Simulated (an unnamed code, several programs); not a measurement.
AlGaN2 as one 4-atom ordering (R3m) on the zincblende lattice, relaxed with PBE in the unnamed code (plane waves, PAW): space group R3m (No. 160), trigonal; a = 3.165 Å, c = 15.504 Å in the conventional setting, 11.21 Å³ an atom. Al is surrounded by 4 N at 1.90–1.92 Å; Ga is surrounded by 4 N at 1.95–1.98 Å; N is surrounded by 3 Al at 1.92 Å and 1 Ga at 1.98 Å; N is surrounded by 1 Al at 1.90 Å and 3 Ga at 1.95 Å. The cell was then scaled with its shape and fractional coordinates held, which makes it stiffer than a relaxed compression. Note: simulated data, non-magnetic, for a generated structure that need not be the stable one.

```csv
V (Å³/atom),E (meV/atom)
10.536,25.55
10.872,6.05
11.209,0.00
11.881,20.91
```

Task: Pass a cubic E = c₀ + c₁u + c₂u² + c₃u³, with u = V − 11.125 Å³, through these points.

Result: c₀ = 0.34, c₁ = -8.523, c₂ = 53.400, c₃ = -8.1250 (meV and Å³).

Task: Where is the minimum, and what bulk modulus follows?

Result: dE/du = 0 at u = +0.081, so V₀ = 11.21 Å³. B = V₀ d²E/dV² = 11.21 × (2c₂ + 6c₃u) = 11.21 × 102.837 = 1152 meV/Å³, and 1 meV/Å³ is 0.16022 GPa: 185 GPa. A third-order Birch-Murnaghan fit to all five points gives 11.21 Å³ and 183 GPa.

Task: Predict the energy and the pressure at the withheld volume, 11.545 Å³.

Result: With u = +0.420: E ≈ 5.58 meV and P = −dE/dV ≈ -5.13 GPa. The run gives 5.53 meV and, from its stress, -5.10 GPa.

Timing: 5 of the runs behind this (PBE single point; inputs of 4 atoms) took 2.1 to 2.2 s of wall time each (median 2.2 s), on 2 threads of Arm Neoverse V2. Launch command: `dft run input.yaml --threads 2 --pin off --max-ram 2764MiB --backend cpu --events-out ev --progress --plain --runs-dir out`. The hosts were shared, and the unnamed code was a development build.
